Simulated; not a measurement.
**Two states of CaNiGeH**

```
CELL_PARAMETERS angstrom
4.10291 0.06511 -0.08301
0.06511 4.10043 0.03213
-0.16100 0.06231 7.87543
ATOMIC_POSITIONS crystal
Ca 0.26147 0.24914 0.14906
Ni 0.74759 0.75416 0.85016
Ca 0.75209 0.23779 0.49445
Ni 0.24725 0.75516 0.49339
Ge 0.23768 0.24574 0.65919
Ge 0.74292 0.74438 0.34005
H 0.75040 0.25558 0.99983
H 0.23346 0.75088 0.99991
```

The numbers come from plane-wave PAW DFT: PBE, with U = 3.56 eV and J = 0.41 eV on Ni d (all-electron-ortho-atomic projectors), 420 eV, 5×5×3 Γ-centred k points, fermi-dirac occupations (width 0.1 eV). Nothing was relaxed. The cell carries a charge of +1 e on a uniform background.

State A: no moments (no spin polarisation). State B: Ni2 up (collinear spin).

Task: Compare the two self-consistent states.

Result: State B is lower by 84.7 meV an atom at zero smearing; in free energy at this smearing B lies -82.8 meV an atom from A.

| state | free energy (meV/atom) | largest moment in a small sphere (μB) | net moment (μB/cell) | gap on mesh (eV) | pressure (GPa) | largest force (eV/Å) |
| --- | --- | --- | --- | --- | --- | --- |
| A | 82.8 | 0.00 | 0.00 | metal | n/a | 4.58 |
| B | 0.0 | 1.09 | 0.95 | metal | n/a | 4.06 |

Origin: a cell with a point defect, so it need not be a known compound. Caveats: the k mesh is coarse if the cell is a metal; atoms or cell far from equilibrium; charged cell with a uniform background.

Of two timed runs behind this (inputs of 8 atoms), the shorter needed 58 s of wall time and the longer 3.6 min, on one thread (processor not recorded). The program was a development build.
